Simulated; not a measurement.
All numbers below come from DFT PBE, scalar-relativistic, plane waves, PAW. Settings: cutoff 420 eV, Γ-centred meshes spaced at most about 0.3 Å⁻¹, and about 0.25 Å⁻¹ or finer for metals (2π included), Gaussian smearing. No spin polarisation.

All energies are static (0 K, no zero-point motion).

Two relaxed structures of Ga5As3N2:

A.

```yaml
crystal:
  lattice:
    - [4.75166, -2.53541, 0.00000]
    - [4.75166, 2.53541, 0.00000]
    - [-4.54237, 0.00000, 7.26123]
  atoms:
    - { symbol: Ga, position: [0.50000, 0.50000, 0.50000] }
    - { symbol: Ga, position: [0.38929, 0.38929, 0.79736] }
    - { symbol: Ga, position: [0.15239, 0.15239, 0.98754] }
    - { symbol: Ga, position: [0.84761, 0.84761, 0.01246] }
    - { symbol: Ga, position: [0.61071, 0.61071, 0.20264] }
    - { symbol: As, position: [0.13830, 0.13830, 0.29426] }
    - { symbol: As, position: [0.00000, 0.00000, 0.50000] }
    - { symbol: As, position: [0.86170, 0.86170, 0.70574] }
    - { symbol: N, position: [0.63832, 0.63832, 0.98966] }
    - { symbol: N, position: [0.36168, 0.36168, 0.01034] }
```

B.

```yaml
crystal:
  lattice:
    - [-1.77982, 1.77982, 13.27194]
    - [1.77982, -1.77982, 13.27194]
    - [1.77982, 1.77982, -13.27194]
  atoms:
    - { symbol: Ga, position: [0.50000, 0.50000, 0.00000] }
    - { symbol: Ga, position: [0.90746, 0.90746, 0.00000] }
    - { symbol: Ga, position: [0.34131, 0.34131, 0.00000] }
    - { symbol: Ga, position: [0.65869, 0.65869, 0.00000] }
    - { symbol: Ga, position: [0.09254, 0.09254, 0.00000] }
    - { symbol: As, position: [0.00000, 0.00000, 0.00000] }
    - { symbol: As, position: [0.80953, 0.80953, 0.00000] }
    - { symbol: As, position: [0.19047, 0.19047, 0.00000] }
    - { symbol: N, position: [0.58516, 0.58516, 0.00000] }
    - { symbol: N, position: [0.41484, 0.41484, 0.00000] }
```

Problem. Which form is favoured at zero pressure, and by what margin per atom?

Solution. A is lower, by 167 meV/atom. A has space group C2/m (No. 12), 17.5 Å³/atom and no gap on its mesh; B has space group I4/mmm (No. 139), 16.8 Å³/atom and no gap. The shortest distance is 1.89 Å (Ga–N) in A and 1.95 Å (Ga–N) in B. Even the lower one lies +0.12 eV/atom against the reference forms of the elements (uncorrected), a margin that errors in the energy of the gaseous reference can exceed. In A, Ga on a site of symmetry 2/m is surrounded by 2 As at 2.54 Å and 2 As at 2.91 Å; around As on a site of symmetry m lie 4 Ga at 2.53–2.70 Å, 1 As at 2.70 Å and 1 Ga at 2.91 Å; N is surrounded by 3 Ga at 1.89–2.04 Å; 3 more sites not described. In B, Ga on a site of symmetry 4/mmm is surrounded by 2 N at 2.26 Å and 4 As at 2.52 Å; around As on a site of symmetry 4/mmm lie 6 Ga at 2.46–2.52 Å; around N lie 1 Ga at 1.95 Å, 1 Ga at 2.26 Å and 4 Ga at 2.52 Å; 3 more sites not described. Both come from invented guesses. The lowest form computed isn't among them: it has As and N ordered on zinc blende sites, space group I-4m2 (No. 119), 18.1 Å³/atom and lies 263 meV/atom below the best shown.

Weakly bound directions are ill-defined at this level, which has no dispersion term (I4/mmm), and this can change margins and order among such cells. Cells relaxed within their symmetry can be saddle points. Some structure types and database cells were kept out of the candidates from the start, so a known form may be missing.
